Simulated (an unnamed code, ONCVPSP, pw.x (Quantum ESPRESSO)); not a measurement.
## carbon (C): does the ONCV potential hold in the solid?

ONCVPSP 4.0.1.1 (patched build) input, shortened (lines: element, Z, core and valence counts, functional; n l f; lmax; l rc ep ncon nbas qcut; lloc lpopt rc5 dvloc0; l nproj debl; icmod fcfact rcfact), PBE, scalar-relativistic:

```
  C 6.00    1    2        4      upf
    1    0    2.00
    2    0    1.50
    2    1    2.50
    2
    0    1.05    0.00    5    9    7.70
    1    3.15    0.00    4    7    3.70
    2    2.80    0.37    4    9    4.10
    4    5    0.95    3.00
    0    2    3.30
    1    2    2.40
    2    2    1.65
    2    0.50    1.05
```

Crystal test: bcc C in pw.x 7.5, no spin, 18³ k-points, Fermi–Dirac smearing 0.01 Ry, cutoffs 65/260 Ry. The reference is all-electron LAPW (unnamed code) with the same functional, mesh and smearing; V0 and B0 come from Birch–Murnaghan fits to the pressures at five volumes. Errors are pseudo minus all-electron; Δ is the rms difference of the E(V) curves that follow from these fits, minima aligned, over ±6 % about the mean V0. Mesh and smearing are coarse, so the numbers serve the comparison and aren't converged zero-temperature values; the lattice is a test structure that the element need not adopt.

```tsv
V (Å³/atom)	P all-electron (GPa)	P pseudo (GPa)
6.226	15.56	-27.60
6.390	9.46	-24.44
6.554	4.10	-21.84
6.718	-0.60	-19.73
6.882	-4.71	-17.98
```

All-electron: a0 = 2.375 Å (V0 = 6.70 Å³/atom), B0 = 182.8 GPa.

Pseudopotential: mean pressure error (GPa): -27.08. The pressure does not cross zero within the volumes sampled, so no fit is given. The largest radius (3.15 bohr) exceeds half the bond length (1.93 bohr), so the spheres overlap, which is one possible source of error among others. This is a poor potential for the solid. The pseudo pressure rises with volume over the whole range, a mechanical instability.

Q: At the middle volume, how do free energy and pressure move when the wave cutoff is lowered (ecutrho kept at four times it)?

A:

```json
{"cutoff (Ry)": "29", "shift of F (meV/atom)": "+339.9", "shift of P (GPa)": "-21.82"}
{"cutoff (Ry)": "39", "shift of F (meV/atom)": "+74.1", "shift of P (GPa)": "-7.95"}
{"cutoff (Ry)": "52", "shift of F (meV/atom)": "+4.4", "shift of P (GPa)": "-0.81"}
```

The run at the middle volume (195 k-points, 5 iterations) took about 7.1 s on one core of a shared host (Neoverse-N1, 64 threads, 124 GiB, load 58).
